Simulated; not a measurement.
Two states of TiBr2

```
Br Ti
1.0
     7.58230    0.00000    0.00000
    -0.88298   -3.65004    0.00000
     0.00000    0.00000   20.27369
Br Ti
4 2
Cartesian
  2.3620 -1.5187 9.1547
  4.2125 -0.0824 11.7737
  6.1390 -0.6577 8.5000
  -0.4792 -2.6837 11.3293
  0.1014 -2.9073 8.8414
  1.7214 -1.4777 11.5375
```

Level: r2SCAN, dipole correction along c; 500 eV; 3×5×1 (shifted by 0.5, 0.5, 0 steps) mesh; fermi-dirac occupations (width 0.0821 eV); the program, fixed geometry.

State A: Ti5 up, Ti6 up (collinear spin). State B: Ti5 up, Ti6 down (collinear spin).

Q: Which state is lower, and how do they differ?

A: State B is lower by 18.0 meV an atom at zero smearing; in free energy at this smearing B lies -16.9 meV an atom from A.

```json
{"state": "A", "free energy (meV/atom)": "16.9", "largest moment in a small sphere (μB)": "1.56", "net moment (μB/cell)": "4.00", "gap on mesh (eV)": "0.41", "pressure (GPa)": "-0.2", "largest force (eV/Å)": "1.77"}
{"state": "B", "free energy (meV/atom)": "0.0", "largest moment in a small sphere (μB)": "1.46", "net moment (μB/cell)": "0.00", "gap on mesh (eV)": "0.79", "pressure (GPa)": "-0.3", "largest force (eV/Å)": "1.69"}
```

Origin: a slab in vacuum, so it need not be a known compound. Caveats: the exchange-correlation potential is rough where the density is thin; an odd or shifted mesh can miss the band edges, so this level's true gap may be smaller; atoms or cell far from equilibrium; stress is the mean over slab and vacuum.

Of two timed runs behind this (inputs of 6 atoms), the shorter needed 44 s of wall time and the longer 50 s, on 4 threads (processor not recorded). The program was a development build.
